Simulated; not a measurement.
Na2Tl: from a trial structure to a relaxed crystal

Level of theory: DFT PBE, scalar-relativistic, plane waves, PAW. Cutoff 420 eV, Γ-centred k mesh, Gaussian smearing, no spin polarisation in the final step.

This is the end of a relaxation of cell and atoms.

```
Na Tl
1.0
     5.75468    0.00000    0.00000
     0.00000    5.75468    0.00000
     0.00000    0.00000    3.31729
Na Tl
2 1
Direct
  0.00000 0.50000 0.50000
  0.50000 0.00000 0.50000
  0.00000 0.00000 0.00000
```

The zero of energy is the elements' standard structures at the same level; no fitted shifts are applied.

Problem. What space group does it have?

Solution. P4/mmm (No. 123). Conventional cell: a = 5.755 Å, c = 3.317 Å. Around Na lie 2 Na at 3.32 Å, 4 Tl at 3.32 Å and 4 Na at 4.07 Å; Tl is coordinated by 2 Tl at 3.32 Å and 8 Na at 3.32 Å.

Problem. How far does it lie from the elements in energy?

Solution. -0.03 eV/atom.

Problem. Is it a metal?

Solution. Yes, bands cross the Fermi level on the 10×10×12 mesh.

The final run used a 10×10×12 mesh on its 3-atom cell and 0.10 eV smearing. The k mesh leaves about 4 meV/atom of noise in metals. Spin–orbit coupling is left out. The cell came from a trial start, so Na2Tl may not exist in this structure.

Cost: 3 runs of about 1.2 core-minutes in all, on Intel Xeon 6975P-C (Granite Rapids) (shared hosts).